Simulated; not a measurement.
## Is this Sn5PbSe6 stable against decomposition?

Method: DFT PBE, scalar-relativistic, plane waves, PAW. Settings: cutoff 420 eV, Γ-centred meshes spaced at most about 0.3 Å⁻¹ (2π included), Gaussian smearing. No spin polarisation.

Formation energies are uncorrected and refer to the elements' standard structures at the same level. The references include grey tin.

All energies are static (0 K, no zero-point motion). No dispersion correction is applied, so the spacing and binding between layers, chains or molecules are poorly described (SnSe Pnma). These runs have no spin–orbit coupling, which can matter for Pb. The reference form of Se is held partly by dispersion forces, which this level lacks.

The competitors are the elements and 6 reference phases of this chemical system (from databases or known types: PbSe, Sn3Pb, SnPb, SnPb3, SnSe, SnSe2), relaxed at the same level; other known phases may be missing.

The candidate was reached from: Sn and Pb ordered on rock salt sites.

```cif
data_structure
_symmetry_space_group_name_H-M 'P 1'
_symmetry_Int_Tables_number 1
_cell_length_a 4.3042
_cell_length_b 4.3042
_cell_length_c 18.2654
_cell_angle_alpha 90.000
_cell_angle_beta 90.000
_cell_angle_gamma 90.000
_cell_volume 338.39
loop_
_atom_site_label
_atom_site_type_symbol
_atom_site_fract_x
_atom_site_fract_y
_atom_site_fract_z
_atom_site_occupancy
Sn1 Sn 0.00000 0.00000 0.66572 1
Sn2 Sn 0.50000 0.50000 0.83201 1
Sn3 Sn 0.50000 0.50000 0.16799 1
Sn4 Sn 0.00000 0.00000 0.33428 1
Sn5 Sn 0.50000 0.50000 0.50000 1
Pb1 Pb 0.00000 0.00000 0.00000 1
Se1 Se 0.00000 0.00000 0.83008 1
Se2 Se 0.50000 0.50000 0.00000 1
Se3 Se 0.00000 0.00000 0.16992 1
Se4 Se 0.50000 0.50000 0.33377 1
Se5 Se 0.00000 0.00000 0.50000 1
Se6 Se 0.50000 0.50000 0.66623 1
```

Question: Into what would it decompose?

Answer: Its formation energy is -0.453 eV/atom. The lowest competing mixture at this composition is this:

```
phase      space group             source  share of atoms  ΔE_f (eV/atom)
 PbSe  Fm-3m (No. 225)  Materials Project          0.1667          -0.565
 SnSe    Pnma (No. 62)                COD          0.8333          -0.439
```

The mixture lies at -0.460 eV/atom, and the candidate lies 7 meV/atom above it. The candidate matches no cell in the subsets of the Crystallography Open Database and the Materials Project at hand. Such a margin is small enough for a metastable phase. Whether it is a true minimum wasn't tested by phonons.
